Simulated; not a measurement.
Free-standing sheet of Te₂W (a trial structure of the 1H type), cell area 10.670 Å²:

```
CELL_PARAMETERS angstrom
3.51010 0.00000 0.00000
-1.75505 3.03983 0.00000
0.00000 0.00000 32.00000
ATOMIC_POSITIONS crystal
W 0.00000 0.00000 0.50000
Te 0.33333 0.66667 0.55700
Te 0.33333 0.66667 0.44300
```

Level of theory: DFT PBE+D3(BJ), scalar-relativistic, plane waves, PAW. Plane waves to 420 eV, a k mesh through Γ of 12×12×1 on the computed 3-atom cell and Gaussian smearing (0.02 eV); no spin polarisation. No periodic images along c.

In an external field along +c, atoms held, its energy changes by -7.467 meV a cell at +0.2 V/Å and by -7.467 meV at −0.2 V/Å.

Problem. What dipole and polarisability along c does the sheet have?

Solution. ΔE = −pF − αF²/2. The odd part gives p = −[ΔE(+F) − ΔE(−F)]/(2F) = 0.0000 e·Å a cell (none within the accuracy). The even part gives α = −[ΔE(+F) + ΔE(−F)]/F² = 0.3733 e·Å²/V.

Problem. What thickness does that polarisability stand for?

Solution. α/(ε0·A) = 0.3733 × 180.95/10.670 = 6.33 Å. For a slab of thickness t and dielectric constant ε this equals t(1 − 1/ε), so it is the thickness over which the sheet would screen the field wholly.

Problem. Predict the energy change at +0.35 V/Å.

Solution. −p·0.35 − α·0.35²/2 = -22.87 meV; the calculation gives -22.88 meV, so the response is still linear.

Spin-orbit coupling is left out, which matters for the bands of heavy elements.

Cost: 4 runs of about 2.6 core-minutes in all, on Arm Neoverse V2, Intel Xeon 6975P-C (Granite Rapids) (shared hosts).